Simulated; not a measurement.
## Two states of TaCuN₂

```
Ta Cu N
1.0
     3.16942    0.00000    0.00000
    -1.41934    6.17495    0.00000
     0.00000    0.00000   17.38810
Ta Cu N
2 2 4
Direct
  0.86594 0.43270 0.12787
  0.35186 0.36402 0.27521
  0.12666 0.98326 0.04931
  0.57376 0.90253 0.20571
  0.30324 0.32569 0.06389
  0.75111 0.24642 0.22710
  0.94869 0.63343 0.03026
  0.43654 0.54683 0.18881
```

Single point with r2SCAN. Cutoff 500 eV, PAW datasets, 6×3×1 Γ-centred k mesh, fermi-dirac filling (width 0.1 eV).

State A: N7 up (collinear spin). State B: no moments (no spin polarisation).

Question: Which state is lower, and how do they differ?

Answer: State A is lower by 47.3 meV an atom at zero smearing; in free energy at this smearing B lies +40.9 meV an atom from A.

| state | free energy (meV/atom) | largest moment in a small sphere (μB) | net moment (μB/cell) | gap on mesh (eV) | pressure (GPa) | largest force (eV/Å) |
| --- | --- | --- | --- | --- | --- | --- |
| A | 0.0 | 0.97 | 2.00 | 0.08 (under the smearing) | -0.4 | 8.96 |
| B | 40.9 | 0.00 | 0.00 | 0.04 (under the smearing) | -0.7 | 8.32 |

Origin: a slab in vacuum, so it need not be a known compound. Caveats: the exchange-correlation potential is rough where the density is thin; the k mesh is coarse if the cell is a metal; atoms or cell far from equilibrium; stress is the mean over slab and vacuum.

Cost: of two timed runs behind this (inputs of 8 atoms), the shorter took 3.2 min of wall time and the longer 4.6 min, on one thread (processor not recorded). The program was a development build.
